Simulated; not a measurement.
The calculation used DFT PBE, scalar-relativistic, plane waves, PAW. Settings: cutoff 420 eV, Γ-centred meshes spaced at most about 0.3 Å⁻¹, and about 0.25 Å⁻¹ or finer for metals (2π included), Gaussian smearing. No spin polarisation.

These are static total energies at zero pressure.

Question: Order these relaxed structures of BeB by energy, lowest first, with the energy over the lowest of them.
1. Space group Pm-3m (No. 221), cubic, a = 2.397 Å. Be is surrounded by 8 B at 2.08 Å and 6 Be at 2.40 Å; around B lie 8 Be at 2.08 Å and 6 B at 2.40 Å.
2. Space group P-6m2 (No. 187), hexagonal, a = 2.274 Å, c = 9.469 Å. Around Be on a site of symmetry 3m lie 6 B at 2.05–2.06 Å and 6 Be at 2.27 Å; Be on a site of symmetry -6m2 has 6 B at 2.05 Å and 6 Be at 2.27 Å; B on a site of symmetry 3m is surrounded by 6 Be at 2.05–2.06 Å and 6 B at 2.27 Å; B on a site of symmetry -6m2 has 6 Be at 2.05 Å and 6 B at 2.27 Å.
3. Space group Fd-3m (No. 227), cubic, a = 4.806 Å. Be has 4 Be at 2.08 Å, 4 B at 2.08 Å and 6 B at 2.40 Å; B is surrounded by 4 B at 2.08 Å, 4 Be at 2.08 Å and 6 Be at 2.40 Å.
4. Space group P6/mmm (No. 191), hexagonal, a = 1.961 Å, c = 5.069 Å. Be is surrounded by 6 Be at 1.96 Å; B has 6 B at 1.96 Å.

Answer: 2 (0 meV/atom), 1 (62 meV/atom), 3 (321 meV/atom), 4 (423 meV/atom). Forms: cell 2 P-6m2; cell 1 caesium chloride type, Pm-3m; cell 3 NaTl (B32) type, Fd-3m; cell 4 P6/mmm. Counting B atoms around Be (those within 1.25 times the shortest such distance or 1.15 times the sum of covalent radii, 1.27 where that leaves under three; a plus sign parts nearer from farther groups; the shortest distance is added where it exceeds 1.18 times the sum of covalent radii): cell 2 has Be 6; cell 1 has Be 8; cell 3 has Be 4+6; cell 4 has Be 2 from 2.5 Å. Cell 4 holds B–B nets (shortest 1.96 Å) (bonds between like non-metal atoms; other contacts aren't counted). All come from invented guesses. Shaken at random and relaxed again, cell 2 falls into a cell with space group P-6m2 (No. 187), 0.47 eV/atom lower, so it is a saddle point or a shallow minimum. The lowest form computed isn't among them: it has the CrB type, space group Cmcm (No. 63), 7.4 Å³/atom and lies 0.57 eV/atom below the best shown. Even the lowest of the cells shown lies +0.64 eV/atom against the elements.

Weakly bound directions are ill-defined at this level, which has no dispersion term (P6/mmm), and this can change margins and order among such cells. Cells without such a test can be saddle points. Some structure types and database cells were kept out of the candidates from the start, so a known form may be missing.
